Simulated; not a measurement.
TiS2 (1T monolayer), relaxed with r2SCAN. The sheet's in-plane cell has a = 3.425 Å, b = 3.425 Å (γ = 120.0°), and its outermost atoms lie 2.80 Å apart along the normal. Around Ti lie 6 S at 2.42 Å; around S lie 3 Ti at 2.42 Å.

```
CELL_PARAMETERS angstrom
3.42550 0.00000 0.00000
-1.71275 2.96657 0.00000
0.00000 0.00000 30.11318
ATOMIC_POSITIONS crystal
Ti 0.00000 0.00000 0.29887
S 0.33333 0.66667 0.34540
S 0.66667 0.33333 0.25234
```
Periodic in the plane only; c spans the vacuum.

3 runs of a plane-wave code on this cell differ in the functional (and in the settings that go with it). Levels are in eV from each run's valence top; v1 is the last filled band, c1 the first empty one.

Run A, mean stress -0.7 N/m (compression positive):

| point | v5 | v3 | v1 | c1 | c2 | c3 |
| --- | --- | --- | --- | --- | --- | --- |
| Γ | -3.39 | -1.55 | 0.00 | 1.83 | 1.83 | 2.77 |
| M | -4.66 | -3.26 | -1.71 | 1.49 | 3.12 | 3.60 |
| K | -4.79 | -3.06 | -2.81 | 2.74 | 3.32 | 3.32 |

Run B, mean stress +0.1 N/m (compression positive):

| point | v5 | v3 | v1 | c1 | c2 | c3 |
| --- | --- | --- | --- | --- | --- | --- |
| Γ | -2.83 | -1.33 | 0.00 | 0.44 | 0.44 | 1.15 |
| M | -4.00 | -2.74 | -1.42 | 0.13 | 1.46 | 1.82 |
| K | -4.14 | -2.58 | -2.35 | 1.08 | 1.62 | 1.62 |

Run C, mean stress -0.6 N/m (compression positive):

| point | v5 | v3 | v1 | c1 | c2 | c3 |
| --- | --- | --- | --- | --- | --- | --- |
| Γ | -3.30 | -1.48 | 0.00 | 1.20 | 1.20 | 2.10 |
| M | -4.56 | -3.16 | -1.66 | 0.84 | 2.45 | 2.91 |
| K | -4.69 | -2.98 | -2.73 | 2.06 | 2.63 | 2.63 |

Problem. Match the runs to PBE, HSE06, PBE0.

Solution. A is PBE0, B is PBE, C is HSE06. In order of the gap: PBE 0.13, HSE06 0.84, PBE0 1.49 eV.

Values at 0 K without nuclear motion; spin polarisation is off, and the phase may be a hypothetical one.

The program warns that its thresholds are loose for a hybrid's stress.

The meshes of the hybrids are coarse, so their gaps aren't converged to the digits shown.

Wall-clock times with 3 atoms in the input: PBE band structure, 3.7 s on 2 threads; r2SCAN relaxation, 4.9 s on one NVIDIA H100 GPU, with 2 threads; PBE relaxation, 15 s on one NVIDIA H100 GPU, with 2 threads; PBE0 single point, 25 s on one NVIDIA H100 GPU, with 2 threads; HSE06 single point, 27 s on one NVIDIA H100 GPU, with 2 threads. They ran on 2 threads of AMD EPYC 7R13 (Zen 3), plus one NVIDIA H100 GPU for 4 of the runs. The times give a sense of scale, and aren't a controlled comparison. The hosts were shared, and the program was a development build.
